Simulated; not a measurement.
Computed with DFT PBE, scalar-relativistic, plane waves, PAW. All cells share a 420 eV cutoff and Γ-centred k meshes spaced at most about 0.3 Å⁻¹ (about 0.25 or finer for metals, 2π included). No spin polarisation in the final relaxations.

All energies are static (0 K, no zero-point motion).

Two forms of CdSb2O2 were relaxed alike.

A.

```xyz
5
Lattice="5.5871 0.0000 0.0000 -2.7935 4.8386 0.0000 0.0000 0.0000 4.0959" Properties=species:S:1:pos:R:3 pbc="T T T"
Cd    0.0000    0.0000    2.0480
Sb    0.0000    3.2257    2.0480
Sb    2.7935    1.6129    2.0480
O     0.0000    3.2257    0.0000
O     2.7935    1.6129    0.0000
```

B.

```xyz
5
Lattice="-1.8445 1.8445 6.8898 1.8445 -1.8445 6.8898 1.8445 1.8445 -6.8898" Properties=species:S:1:pos:R:3 pbc="T T T"
Cd    0.0000    0.0000    0.0000
Sb    0.0000    0.0000    9.0089
Sb    0.0000    0.0000    4.7707
O     1.8445    0.0000    3.4449
O     0.0000    1.8445    3.4449
```

Question: Which would you expect to be lower, and how large is the difference?

Answer: B is lower, by 152 meV/atom. A has space group P6/mmm (No. 191), 22.1 Å³/atom and no gap on its mesh; B has space group I4/mmm (No. 139), 18.8 Å³/atom and no gap. The shortest distance is 2.05 Å (Sb–O) in A and 2.27 Å (Sb–O) in B. The denser one is the lower, and pressure would at first widen the difference. In A, Cd has 6 Sb at 3.23 Å; Sb has 2 O at 2.05 Å, 3 Cd at 3.23 Å and 3 Sb at 3.23 Å; O has 2 Sb at 2.05 Å. In B, Cd is surrounded by 8 Sb at 3.36 Å and 4 Cd at 3.69 Å; Sb has 4 O at 2.27 Å and 4 Cd at 3.36 Å; around O lie 4 Sb at 2.27 Å and 4 O at 2.61 Å. Both come from invented guesses. A third cell relaxed alike, in P4/mbm, lies 6 meV/atom below the lower of the two.

Spin–orbit coupling, which can matter for Sb, is left out. Cells relaxed within their symmetry can be saddle points.

Timing: 3 of the runs behind this (PBE cell relaxation; inputs of 5 to 10 atoms) took 4.1 to 5.7 min of wall time each, on one thread of Arm Neoverse V1. Launch command: `dft run input.yaml --threads 1 --pin off --max-ram 2560MiB --backend cpu --events-out ev --progress --plain --runs-dir out`. The hosts were shared, so the times are rough. The program was a development build.
